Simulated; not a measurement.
The system is PtRh.

```
CELL_PARAMETERS angstrom
0.00000 2.58333 2.58333
2.58333 0.00000 2.58333
2.58333 2.58333 0.00000
ATOMIC_POSITIONS crystal
Rh 0.50000 0.50000 0.50000
Pt 0.00000 0.00000 0.00000
```

The cell was built by a generator and needn't be a form met in nature.

* Program: an electronic-structure code
* Task: relaxation of cell and atoms
* Functional: revPBE
* Potentials or basis: built-in PAW
* Cutoff: 420 eV (not typed: the program's choice for these potentials)
* k mesh: 9 × 9 × 9
* Occupations: fermi-dirac, width 0.05 eV
* Spin: no spin polarisation

At the start: volume 17.24 Å³/atom.

**Question.** Where does the relaxation end?

**Answer.** It ends after 5 steps and the volume is 17.51 Å³/atom (+1.6 %); space group Fm-3m (No. 225, to 0.05 Å).

The path:
```tsv
step	energy change (eV)	largest force (eV/Å)	volume (Å³)
1	0.0000	0.0000	34.48
2	-0.0012	0.0000	35.48
3	-0.0045	0.0000	35.04
4	-0.0045	0.0000	35.03
5	-0.0048	0.0000	35.03
```

Final structure:
```yaml
crystal:
  lattice:
    - [0.00000, 2.59697, 2.59697]
    - [2.59697, 0.00000, 2.59697]
    - [2.59697, 2.59697, 0.00000]
  atoms:
    - { symbol: Rh, position: [0.50000, 0.50000, 0.50000] }
    - { symbol: Pt, position: [0.00000, 0.00000, 0.00000] }
```

Caveat: the plane-wave basis is chosen anew once the cell has moved, so the energies of steps on either side of that aren't comparable; the PAW data sets come from PBE, with cores solved anew for the run's functional, which leaves a small shift of forces and pressure.

Cost: the revPBE cell relaxation behind this (2 atoms in its input) needed 3.2 s of wall time on 2 threads of Intel Xeon Platinum 8488C (Sapphire Rapids), with a peak memory of 0.4 GiB. The command was `dft run input.yaml --threads 2 --pin off --max-ram 5632MiB --backend cpu --events-out ev --progress --plain --runs-dir out`. The host was shared, and the program was a development build.
